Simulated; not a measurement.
Gradients around a point defect in SiO2 with nitrogen replacing Si

Defect: nitrogen replacing Si, cell charge +1, 24 atoms; a supercell of SiO2 (space group I-42d) built from a Materials Project structure (computed, not necessarily an observed phase), with the ions relaxed around the defect (PBE).

Space group P-4 (No. 81); a = 7.0068, c = 7.3113 Å.

| site | Wyckoff | site symmetry | x | y | z |
| --- | --- | --- | --- | --- | --- |
| N | 1a | -4.. | 0.0000 | 0.0000 | 0.0000 |
| Si2 | 2g | 2.. | 0.5000 | 0.0000 | 0.4969 |
| Si4 | 1c | -4.. | 0.5000 | 0.5000 | 0.0000 |
| Si5 | 4h | 1 | 0.2359 | 0.2439 | 0.2397 |
| O9 | 4h | 1 | 0.1597 | 0.0450 | 0.1083 |
| O10 | 4h | 1 | 0.6755 | 0.0694 | 0.6288 |
| O11 | 4h | 1 | 0.1597 | 0.5901 | 0.6400 |
| O12 | 4h | 1 | 0.6810 | 0.5866 | 0.1135 |

One atom of each set is listed; the run and its k-mesh use a cell of 24 atoms with edges of 7.31, 7.01, 10.13 Å.

All values are calculated (DFT, r2SCAN, plane waves and PAW, scalar-relativistic, 500 eV cutoff, Γ-centred 4×4×4 k-points, Fermi–Dirac smearing 0.01 eV, cell charge +1), not measured.

C_Q = eQV_zz/h, which is 24.18 MHz for Q = 1 b and V_zz = 10²¹ V/m²; η = (V_xx − V_yy)/V_zz.

Moments used: Q(14N) = 20.44 mb; Q(17O) = -25.58 mb. A dash for C_Q marks nuclei without such a moment.

The last gradient column comes from a run on the pure host: its own cell of 6 atoms at the same lattice, r2SCAN, 9×9×9 k-points, ions relaxed with PBE. Small differences can come from the two k-meshes. The host run has forces up to 0.3 eV/Å, so its positions are off equilibrium and its gradients hang on them. Its pressure is -3 GPa.

Task: List the sites by distance from the defect with their parameters.

Result: The run is not spin-polarised.

```tsv
site	atoms alike	distance (Å)	V_zz (10²¹ V/m²)	η	C_Q (MHz)	V_zz (η) in the pure host
N	1	0.00	-0.34	0.00	-0.169	Si 0.046 (0.00)
O9	4	1.41	27.8	0.28	-17.2	9.29 (0.20)
Si5	4	2.95	3.80	0.23	–	0.046 (0.00)
O10	4	3.57	10.24	0.25	-6.33	9.29 (0.20)
O12	4	3.75	10.12	0.04	-6.26	9.29 (0.20)
O11	4	4.05	10.36	0.26	-6.41	9.29 (0.20)
Si4	1	4.95	1.96	0.00	–	0.046 (0.00)
Si2	2	5.05	2.09	0.22	–	0.046 (0.00)
```

Against the pure host, among the host's own atoms, the gradient tensor moves most on O9 at 1.41 Å, by 20.6 along its most changed direction (V_zz from 9.29 to 27.8); on Si2, the farthest listed (5.05 Å), it moves by 2.11.

The impurity has 4 O at 1.41 Å.

The defect repeats with the cell of 24 atoms, so it feels its images. Si4 and Si2 lie about as near to a second image as to the first, so V_zz and η there (zeros too) aren't those beside a lone defect. The relaxation keeps the site symmetry -4 of the start, so the impurity can't leave its site; a start off the site could end lower. A uniform background compensates the cell's charge. The cell keeps the host's lattice, and with the defect in it the r2SCAN pressure is -7 GPa (in a charged cell this depends on the convention for the mean potential). At these positions the forces reach 0.3 eV/Å with r2SCAN.

Timing: of two timed runs behind this (inputs of 6 to 24 atoms), the shorter took 34 s of wall time and the longer 3.4 min, on one thread of Arm Neoverse V1 or Arm Neoverse V2. Launch command: `dft run input.yaml --threads 1 --pin off --max-ram 3072MiB --backend cpu --events-out ev --progress --plain --runs-dir out`. The machines were shared, and the program was a development build.
